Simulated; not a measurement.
What a change of settings does to a run on LaP

The cell is built from the rocksalt type as a first guess.

First run: DFT, PBE, PAW with the program's default frozen-core files, scalar-relativistic.

Command: `dft run input.yaml --threads 1 --pin off --max-ram 2048MiB --backend cpu --events-out ev --progress --plain --runs-dir out` The run took 16 s on 1 thread of Arm Neoverse V1 (shared host).

```yaml
crystal:
  lattice:
    - [0.0, 2.7941355842, 2.7941355842]
    - [2.7941355842, 0.0, 2.7941355842]
    - [2.7941355842, 2.7941355842, 0.0]
  atoms:
    - { symbol: La, position: [0.0, 0.0, 0.0] }
    - { symbol: P, position: [0.5, 0.5, 0.5] }
kpoints:
  mp_grid: { grid: [11, 11, 11] }
scf:
  occupations: { method: fermi_dirac, width: 0.08 }
hamiltonian:
  xc: pbe
  pseudopotentials: { kind: paw }
output:
  forces: true
  stress: true
relax:
  f_tol: 0.005
  max_steps: 80
  cell: {}
```

Result: converged; relaxed volume 27.710 Å³/atom; 37 SCF iterations in all.

No spin–orbit coupling, which matters for the heavy atoms here.

The input is then changed:

```diff
@@ -5,10 +5,11 @@
     - [2.7941355842, 2.7941355842, 0.0]
   atoms:
-    - { symbol: La, position: [0.0, 0.0, 0.0] }
-    - { symbol: P, position: [0.5, 0.5, 0.5] }
+    - { symbol: La, position: [0.0, 0.0, 0.0], spin: 2.0 }
+    - { symbol: P, position: [0.5, 0.5, 0.5], spin: 3.0 }
 kpoints:
   mp_grid: { grid: [11, 11, 11] }
 scf:
   occupations: { method: fermi_dirac, width: 0.08 }
+  n_extra_bands: 16
 hamiltonian:
   xc: pbe
@@ -17,7 +18,13 @@
   forces: true
   stress: true
+  write_density: true
+  write_potential: true
+  elf: true
+  volumetric_format: npy
 relax:
   f_tol: 0.005
   max_steps: 80
   cell: {}
+magnetization:
+  spin_polarized: true
```

Question: Predict the outcome of the changed run.

Answer: It converged; relaxed volume 27.710 Å³/atom; moment 0.00 μB; 60 SCF iterations in all.

The results part of its log:

```
basis re-selected at this cell: Δ(F+E_penalty+E_count) = -6.319e-6 eV, ΔP = -0.000 GPa vs the last step (what re-selecting the basis moved, of the pressure what is left beyond the Pulay correction that the steps carried, after the strain that the cell walked since its last selection, with what the two solves' SCF thresholds leave and, on support functions, any second-order correction that the steps lacked; it is no measure of the basis error at this ecutwfc). This SCF's stress stands 5.86e-3 GPa from its target on what of the cell is left free (relax.cell.stress_tol is 5.00e-2 GPa) and its largest allowed force component is 1.62e-30 eV/Å (relax.f_tol is 5.00e-3 eV/Å): within both
SCF converged after 5 iterations
Magnetization: 0.0000 μB (8.0000 up, 8.0000 down)
Absolute magnetization: 0.0000 μB (∫|ρ↑−ρ↓|, with the PAW one-centre terms)
Spin contamination: 0.0000 ħ² per cell (⟨S²⟩ above its minimum at these occupations)
Per-site moments (μB) at R_I (Å): [(-6.634049152965384e-8, 1.248256306877624), (3.005690962072606e-7, 1.248256306877624)]
Free energy (F): -7008.961243 eV
Harris-Foulkes:  -7008.961243 eV  (|F-HF|=3.64e-12)
Internal energy: -7008.957124 eV  (E = F + TS)
E sigma→0 (E₀):  -7008.959184 eV
Entropy (-TS):   -0.004119 eV (-2.059 meV/atom)
Fermi energy:    8.904371 eV
--- Per-component energies (eV) ---
  E_band       = -40.281585
  E_kinetic    = 260.970909
  E_local      = -396.482096  (includes V_loc(G=0)·N_el)
  E_nonlocal   = 129.766482
  E_hartree    = 122.683014
  E_xc         = -200.908911
  E_vxc        = -208.351233  (∫ρ·V_xc dr)
  E_paw        = -5986.058397  (= ΣΔE_a)
  E_vpaw       = -71.551678  (= ΣTr[D̂ρ^β])
  E_aug_tail   = 0.000003  (compensation charges beyond the density's cutoff)
  E_ewald      = -938.928128
  E_smearing   = -0.004119  (= −TS)
  E_closure    = 0.000000  (closes the sum)
  Σ components = -7008.961243   (vs F -7008.961243, Δ=0.00e0)
--- Forces (eV/Å), atoms counted from 1 ---
  atom   1  La    -0.00000000     0.00000000    -0.00000000
  atom   2  P      0.00000000    -0.00000000     0.00000000
  max |Σ_I F_I| component: 2.28e-30 eV/Å
--- Stress (GPa, compression-positive) ---
        0.005864      -0.000000      -0.000000
       -0.000000       0.005864      -0.000000
       -0.000000      -0.000000       0.005864
  P = ⅓ Tr σ = 0.0059 GPa (0.059 kbar)
--- Band table (eV; the first three rows and the last of 112) ---
  k-point 0 ↑: bands = ["-22.9796", "-6.5009", "-6.5009", "-6.5009", "-0.3193", "8.9041", "8.9041", "8.9041", "10.6197", "10.6197", "10.6197", "11.3925", "11.4482", "11.4482", "11.9222", "11.9222", "11.9222", "12.6217", "12.6217", "12.6217", "12.9797", "17.5534", "22.8385", "22.8385"]
  k-point 1 ↑: bands = ["-22.9760", "-6.5595", "-6.5048", "-6.5048", "-0.2108", "8.5197", "8.6618", "8.6618", "10.6095", "10.7299", "10.7299", "11.5116", "11.5685", "11.5685", "11.9231", "11.9582", "11.9582", "12.5395", "12.8749", "12.8749", "13.4804", "17.8322", "22.1269", "22.4364"]
  k-point 2 ↑: bands = ["-22.9664", "-6.7099", "-6.5152", "-6.5152", "0.0807", "7.7219", "8.1773", "8.1773", "10.6321", "10.9947", "10.9947", "11.6915", "11.6979", "11.6979", "11.9258", "12.0821", "12.0821", "12.5808", "13.6541", "13.6541", "14.4235", "18.5575", "20.8913", "21.3540"]
  k-point 55 ↓: bands = ["-22.9205", "-6.8499", "-6.8453", "-6.7080", "0.4585", "7.1300", "7.8186", "7.8262", "10.8403", "11.1728", "11.6974", "11.7187", "11.7711", "11.8462", "11.8931", "12.6487", "12.9706", "14.1937", "14.3448", "14.4259", "18.3516", "18.8018", "19.1368", "19.9451"]
--- Relaxed structure (6 steps of the walk, 6 accepted, 2 SCFs on fresh bases) ---
  F+E_penalty+E_count = -7008.96124334 eV   max|allowed force component| = 1.619e-30 eV/Å   (the final SCF, on the basis selected at the relaxed cell)
  cell:  # Å, volume = 55.4204 Å³
    - [4.24189721642388e-33, 3.0260758954609064, 3.0260758954609064]
    - [3.0260758954609064, -8.439209919866339e-34, 3.0260758954609064]
    - [3.0260758954609064, 3.0260758954609064, 1.8311493243218525e-33]
  atoms:
    - { symbol: La, position: [8.615947071796688e-36, -3.589977946590737e-36, -1.364191619700112e-35] }
    - { symbol: P, position: [0.5, 0.5, 0.5] }
```
